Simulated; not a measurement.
## SrFeO₃, settings compared

The input file (plane waves):

```yaml
crystal:
  lattice:
    - [3.907604, 0.0, 0.0]
    - [0.0, 3.907604, 0.0]
    - [0.0, 0.0, 3.907604]
  atoms:
    - { symbol: Fe, position: [0.5, 0.5, 0.5] }
    - { symbol: O, position: [0.5, 0.5, 0.0] }
    - { symbol: O, position: [0.0, 0.5, 0.5] }
    - { symbol: O, position: [0.5, 0.0, 0.5] }
    - { symbol: Sr, position: [0.0, 0.0, 0.0] }
  symmetry: { tolerance: 0.0003 }
kpoints:
  mp_grid: { grid: [5, 5, 5], shift: [0, 0, 0] }
magnetization:
  spin_polarized: false
scf:
  occupations: { method: fermi_dirac }
hamiltonian:
  pseudopotentials: { kind: paw }
  xc: r2scan
basis:
  ecutwfc: 500
output:
  forces: true
  stress: true
  eigenvalues: true
  write_density: true
  write_potential: true
  elf: true
  volumetric_format: npy
relax:
  max_steps: 40
  cell: {}
```

Launch command:

```bash
dft run input.yaml --threads 1 --pin off --max-ram 2560MiB --backend cpu --events-out ev --progress --plain --runs-dir out
```

Origin of the cell: a known structure type with other elements, at an estimated volume, so it need not be a known compound.

The smearing width isn't typed, so it takes its default of 0.1 eV.

Output of this run (shortened):

```
SCF iter   1: F=—  HF=-9748.238314 eV  Δρ=2.88e-2  dr2=3.88e-1  dr2_τ=1.98e-1
SCF iter   2: F=—  HF=-9748.483779 eV  Δρ=4.90e-2  dr2=1.18e0  dr2_τ=4.50e-2  recentre
SCF iter   3: F=—  HF=-9748.396521 eV  Δρ=1.71e-2  dr2=1.11e-1  dr2_τ=2.70e-3
SCF iter   4: F=—  HF=-9748.395364 eV  Δρ=9.50e-3  dr2=1.08e-2  dr2_τ=2.78e-3
SCF iter   5: F=—  HF=-9748.407764 eV  Δρ=7.23e-3  dr2=3.11e-2  dr2_τ=8.69e-4
SCF iter   6: F=—  HF=-9748.405468 eV  Δρ=1.97e-3  dr2=2.39e-3  dr2_τ=6.18e-5
SCF iter   7: F=—  HF=-9748.405334 eV  Δρ=3.85e-4  dr2=3.95e-5  dr2_τ=2.00e-6
SCF iter   8: F=—  HF=-9748.405347 eV  Δρ=1.73e-4  dr2=1.73e-5  dr2_τ=5.70e-7
SCF iter   9: F=—  HF=-9748.405347 eV  Δρ=1.06e-4  dr2=6.31e-6  dr2_τ=2.19e-7
SCF iter  10: F=—  HF=-9748.405346 eV  Δρ=2.62e-5  dr2=4.37e-7  dr2_τ=8.36e-9
SCF iter  11: F=-9748.405346 eV  HF=-9748.405346 eV  Δρ=5.71e-6  dr2=2.11e-8  dr2_τ=8.31e-10
relax step   1: F+E_penalty+E_count = -9748.405346 eV  Δ(F+E_penalty+E_count) = +0.000e0 eV  max|allowed force component| = 0.0 eV/Å  Δτ_max = 0.0000 Å  P = -17.166 GPa  Ω = 59.667 Å³  (11 SC […]
relax step   2: F+E_penalty+E_count = -9748.772231 eV  Δ(F+E_penalty+E_count) = -3.669e-1 eV  max|allowed force component| = 0.0 eV/Å  Δτ_max = 0.0000 Å  P = -5.334 GPa  Ω = 54.719 Å³  energy […]
relax step   3: F+E_penalty+E_count = -9748.799460 eV  Δ(F+E_penalty+E_count) = -2.723e-2 eV  max|allowed force component| = 0.0 eV/Å  Δτ_max = 0.0000 Å  P = +1.386 GPa  Ω = 52.749 Å³  energy […]
relax step   4: F+E_penalty+E_count = -9748.800754 eV  Δ(F+E_penalty+E_count) = -1.294e-3 eV  max|allowed force component| = 0.0 eV/Å  Δτ_max = 0.0000 Å  P = -0.074 GPa  Ω = 53.143 Å³  energy […]
relax step   5: F+E_penalty+E_count = -9748.800774 eV  Δ(F+E_penalty+E_count) = -2.047e-5 eV  max|allowed force component| = 0.0 eV/Å  Δτ_max = 0.0000 Å  P = -0.001 GPa  Ω = 53.123 Å³  energy […]
relax step   6: F+E_penalty+E_count = -9748.795654 eV  Δ(F+E_penalty+E_count) = +5.120e-3 eV  max|allowed force component| = 0.0 eV/Å  Δτ_max = 0.0000 Å  P = +0.018 GPa  Ω = 53.123 Å³  stress off target by 1.82e-2 GPa […]
SCF 6 converged in 8 iterations: F = -9748.795654 eV  dr2 = 1.75e-11
basis re-selected at this cell: Δ(F+E_penalty+E_count) = +5.120e-3 eV, ΔP = +0.019 GPa vs the last step (what re-selecting the basis moved, of the pressure what is left beyond the Pulay corre […]
SCF converged after 8 iterations
Free energy (F): -9748.795654 eV
Harris-Foulkes:  -9748.795654 eV  (|F-HF|=1.09e-11)
Internal energy: -9748.544165 eV  (E = F + TS)
E sigma→0 (E₀):  -9748.669909 eV
Entropy (-TS):   -0.251489 eV (-50.298 meV/atom)
Fermi energy:    11.440907 eV
--- Per-component energies (eV) ---
  E_band       = -355.922524
  E_kinetic    = 1125.794481
  E_local      = -4254.678168  (includes V_loc(G=0)·N_el)
  E_nonlocal   = 559.556528
  E_hartree    = 1648.009584
  E_xc         = -499.425398
  E_vxc        = -665.185906  (∫ρ·V_xc dr)
  E_paw        = -4565.869889  (= ΣΔE_a)
  E_vpaw       = -458.681344  (= ΣTr[D̂ρ^β])
  E_aug_tail   = 0.003148  (compensation charges beyond the density's cutoff)
  E_vtau       = 41.249358  (kinetic-family band-sum trace: ∫τ·v_τ [+ j·A + Jᵃ·Aᵃ] dr)
  E_ewald      = -3761.403116
  E_core_change = -0.531334  (= ΣΔE_core)
  E_smearing   = -0.251489  (= −TS)
  Σ components = -9748.795654   (vs F -9748.795654, Δ=0.00e0)
--- Forces (eV/Å), atoms counted from 1 ---
  atom   1  Fe     0.000000    -0.000000    -0.000000
  atom   2  O     -0.000000     0.000000    -0.000000
  atom   3  O     -0.000000    -0.000000     0.000000
  atom   4  O      0.000000    -0.000000    -0.000000
  atom   5  Sr    -0.000000    -0.000000    -0.000000
  max |Σ_I F_I| component: 0.0 eV/Å
--- Stress (GPa, compression-positive) ---
        0.018240      -0.000000       0.000000
       -0.000000       0.018240       0.000000
        0.000000       0.000000       0.018240
  P = ⅓ Tr σ = 0.0182 GPa (0.182 kbar)
--- Relaxed structure (5 steps of the walk, 5 accepted, 1 SCFs on fresh bases) ---
  F+E_penalty+E_count = -9748.795654 eV   max|allowed force component| = 0.0 eV/Å   (the final SCF, on the basis selected at the relaxed cell)
  cell:  # Å, volume = 53.1231 Å³
    - [3.759193, 0.0, 0.0]
    - [0.0, 3.759193, 0.0]
    - [0.0, 0.0, 3.759193]
  atoms:
    - { symbol: Fe, position: [0.500000, 0.5, 0.5] }
    - { symbol: O, position: [0.500000, 0.5, 0.0] }
    - { symbol: O, position: [0.0, 0.5, 0.5] }
    - { symbol: O, position: [0.500000, 0.0, 0.5] }
    - { symbol: Sr, position: [0.0, 0.0, 0.0] }
```

The same input was run again with these changes:

1. `accuracy` default → medium
2. `scf.n_extra_bands` default → 16; `relax.f_tol` default → 0.05; `relax.max_displacement` default → 0.5; `hamiltonian.dispersion` default → d3bjatm
3. `scf.mixing` default → { algorithm: broyden, beta: 1.0, ndim: 1, preconditioner: none }; `scf.max_iter` default → 60

| run | end | SCF iterations | volume (Å³/atom) | max force component (eV/Å) | gap on mesh (eV) | moment (μB) | ΔE(σ→0) (meV/atom) |
| --- | --- | --- | --- | --- | --- | --- | --- |
| base | converged | 49 | 10.62 | 0.000 | none | – | 0 |
| 1 | converged | 49 | 10.62 | 0.000 | none | – | 0.00 |
| 2 | converged | 45 | 10.56 | 0.000 | none | – | – |
| 3 | converged | 202 | 10.62 | 0.000 | none | – | 0.00 |

Energies are compared only where functional, datasets, charge and starting cell are the same.

Caveats of the base run: no spin polarisation, so a magnetic state may lie lower; the k mesh is coarse if the cell is a metal; the relaxation held the start's symmetry, so the end may be a saddle point.

Run 3: the program can leave such a cell on a higher state.

The base run ran for 20 s on 1 thread of Intel(R) Xeon(R) 6975P-C (Granite Rapids) (shared host), peak memory 0.48 GiB, from the program's own first density.
